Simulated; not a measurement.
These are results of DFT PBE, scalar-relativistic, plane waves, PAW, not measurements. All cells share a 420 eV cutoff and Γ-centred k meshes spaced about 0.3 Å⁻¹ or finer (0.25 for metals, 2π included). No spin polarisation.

A search over trial structures of KCaZn4 gave this relaxed cell.

```xyz
6
Lattice="4.6148 0.0000 0.0000 -2.3074 3.9966 0.0000 0.0000 0.0000 8.4161" Properties=species:S:1:pos:R:3 pbc="T T T"
K     0.0000    0.0000    0.0000
Ca    0.0000    0.0000    4.2081
Zn    2.3074    1.3322    5.8024
Zn    2.3074    1.3322    2.6138
Zn    0.0000    2.6644    5.8024
Zn    0.0000    2.6644    2.6138
```

Question: Is this structure dynamically stable?

Answer: As far as tested, yes. The phonons on a 2×2×1 q mesh of the computed 6-atom cell show no imaginary mode. (Phonon run: 12×12×4 k mesh, Gaussian smearing of 0.10 eV.) With atoms moved at random, it ended within 5 meV/atom of its own energy, in a cell of lower symmetry. The optical modes at Γ run from 69 to 183 cm⁻¹, and the highest mode on the mesh lies at 192 cm⁻¹. K is surrounded by 12 Zn at 3.73 Å and 2 Ca at 4.21 Å; Ca is surrounded by 12 Zn at 3.10 Å and 2 K at 4.21 Å; around Zn lie 3 Zn at 2.66 Å, 3 Ca at 3.10 Å, 1 Zn at 3.19 Å and 3 K at 3.73 Å.

Phonons of metals hang on the k mesh and the smearing.

Wall time of the runs, where recorded: PBE cell relaxation (6 atoms), 3.3 min on one thread; PBE phonon run, 9.3 min on 3 threads. They ran on Arm Neoverse V1. Launch command of the longer: `dft run input.yaml --threads 3 --pin off --max-ram 7680MiB --backend cpu --events-out ev --progress --plain --runs-dir out`. Each time covers all that its run computed. The hosts were shared, and the program was a development build.
